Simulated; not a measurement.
**H started in the widest void in wurtzite ZnO, 97 atoms, charge 0**

All numbers come from an electronic-structure code (PAW, plane waves, no spin–orbit coupling) at the single k point (¼, ¼, ¼) without its symmetry partners. The atoms were relaxed with PBEsol in a fixed cell; other functionals are single points on those atoms unless said otherwise. The valence top and gap of the host come from its small cell on a dense mesh, with the band extrema sought between the mesh points, lined up by the mean potential, PBEsol gap 0.70 eV, HSE06 (atoms relaxed with HSE06) gap 2.53 eV.

Cell: a = 9.690 Å, b = 11.189 Å, c = 10.429 Å, α = 90.00°, β = 90.00°, γ = 90.00°.

Nearest atoms after relaxation, from the placed atom (for vacancies from the middle of the vacant sites): Zn at 1.92 Å, Zn at 1.92 Å, Zn at 1.93 Å, O at 2.33 Å, O at 2.33 Å, O at 2.33 Å, O at 2.33 Å, O at 2.33 Å.

Chemical potentials μ are those of reference phases of the elements at zero temperature by the same functional (the usual solids, diamond for C, grey Sn, and the molecules H2, N2, O2, F2, Cl2, Br2 and S8).

```
                      functional  E(defect) − E(host) − Σ nμ + q·E_VBM (eV)  monopole (eV)  alignment (eV)  formation energy at E_F = VBM (eV)  moment (μB)                wall time, shared host
                          PBEsol                                       2.13           0.00            0.00                                2.13          1.0     10 s on NVIDIA GB300 (relaxation)
HSE06 (atoms relaxed with HSE06)                                       2.64           0.00            0.00                                2.64          1.0  3.1 min on NVIDIA GB300 (relaxation)
```

HSE06 (atoms relaxed with HSE06) one-electron levels near the gap (the ten most localised at most), from the host's valence top:

```csv
level (eV),spin,filling,atoms sharing it,element of the atom with most weight
-0.20,up,1.00,76.4,spread
-0.18,down,1.00,77.2,spread
-0.12,up,1.00,77.5,spread
-0.10,down,1.00,78.2,spread
0.36,up,1.00,7.5,H
```

All elements are taken at their own reference at once; growth conditions shift these energies, within the limits that competing phases set.

One k point and a cell of this size can leave errors of several tenths of an eV in such numbers.

The hydrogen has kept its electron and forms no hydroxyl bond: the nearest oxygen atoms are at 2.33 Å, and the zinc contacts of 1.92–1.93 Å are too long for ordinary Zn–H bonds. The filled spin-up level at 0.36 eV, low in the HSE06 gap and weighted most on H, together with the moment of 1.0 μB, points to a half-filled 1s-derived state, partly mixed with its surroundings. The positive formation energies in both functionals are comparable to the cost of taking one atom from H2, which suggests that the void offers little net binding.

This differs from the familiar shallow donor in ZnO, where hydrogen binds to oxygen as a proton and releases its electron to conduction-band-like states. The likely cause is the starting position: relaxation from the open void probably ended in a local minimum without reaching an O–H configuration. The result therefore describes trapped, nearly atomic hydrogen and is no evidence against hydrogen's donor behaviour. Whether a barrier holds it there at working temperatures remains open.
